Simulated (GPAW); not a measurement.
Runs of GPAW 26.7.0 on ZrB. The structure is orthorhombic, space group Pmm2 (No. 25). Conventional cell: a = 3.306 Å, b = 3.355 Å, c = 2.943 Å, α = 90.00°, β = 90.00°, γ = 90.00°. Zr (site symmetry mm2) is surrounded by 8 B at 2.60 to 2.99 Å and 2 Zr at 2.94 Å. Around B (site symmetry mm2) lie 8 Zr at 2.60 to 2.99 Å and 2 B at 2.94 Å. The cell was built by a generator and needn't be a form met in nature.

```csv
task,level,potentials or basis,k mesh,cutoff (eV),maxiter,band path,band points,eigensolver,convergence,gap on the mesh (eV),pressure (GPa),largest force (eV/Å)
band structure,r2SCAN,"GPAW PAW data sets (gpaw-data 1.2.1), pw",7 × 7 × 8,800,150,"GXSYGZURTZ,YT,UX,SR",100,-,-,-,-16.5,0.14
band structure,LDA,"the program's PAW data sets (release 1.2.1) made for this functional, pw",7 × 7 × 8,800,150,"GXSYGZURTZ,YT,UX,SR",100,-,-,-,(a),0.10
band structure,PBE,"GPAW PAW data sets (gpaw-data 1.2.1), pw",7 × 7 × 8,800,150,"GXSYGZURTZ,YT,UX,SR",100,-,-,-,-16.5,(b)
band structure,BLYP,"PAW data sets generated in the run's folder for this functional, pw",7 × 7 × 8,800,150,"GXSYGZURTZ,YT,UX,SR",100,davidson,-,-,-11.9,-
band structure,PW91,"PAW data sets generated in the run's folder for this functional, pw",7 × 7 × 8,800,150,"GXSYGZURTZ,YT,UX,SR",100,-,-,-,-16.5,0.14
single point,PBE,"GPAW PAW data sets (gpaw-data 1.2.1), pw",7 × 6 × 7,600,120,-,-,-,default,none,-16.6,0.20
band structure,optB88-vdW,"GPAW PAW data sets (gpaw-data 1.2.1), pw",7 × 7 × 8,800,150,"GXSYGZURTZ,YT,UX,SR",100,-,-,-,-,0.12
single point,PBE,"GPAW PAW data sets (gpaw-data 1.2.1), pw",7 × 6 × 7,650,120,-,-,-,default,none,-16.6,0.20
```

Alike in all rows: no spin polarisation; cell as given; smearing fermi-dirac 0.05 eV.

Q: Estimate the missing entries.

A: (a) -22.6; (b) 0.18.

Caveats: the PAW data sets were made with another functional, which shifts forces and pressure a little (some runs); the cutoff is short for stress and forces, so pressures can be off by a GPa or more (some runs); so large a pressure means that the cell lies far from this level's equilibrium, or that cutoff or potentials fall short (some runs).

A k mesh can miss the band edges, and the runs leave out spin-orbit coupling on Zr.

A gap of «none» marks a metal or a gap under the smearing width.

Not every run made on this cell is shown here.

Wall time of the runs with 2 atoms in the input: PBE single point (2 runs), 16 to 20 s each; optB88-vdW band structure, 73 s; LDA band structure, 75 s; PBE band structure, 77 s; BLYP band structure, 77 s; PW91 band structure, 78 s; r2SCAN band structure, 3.8 min. They ran on one thread of Arm Neoverse V1 or Intel Xeon at 2.6 GHz (Ice Lake). This isn't a like-for-like benchmark. The hosts were shared with other jobs, which can slow a run.
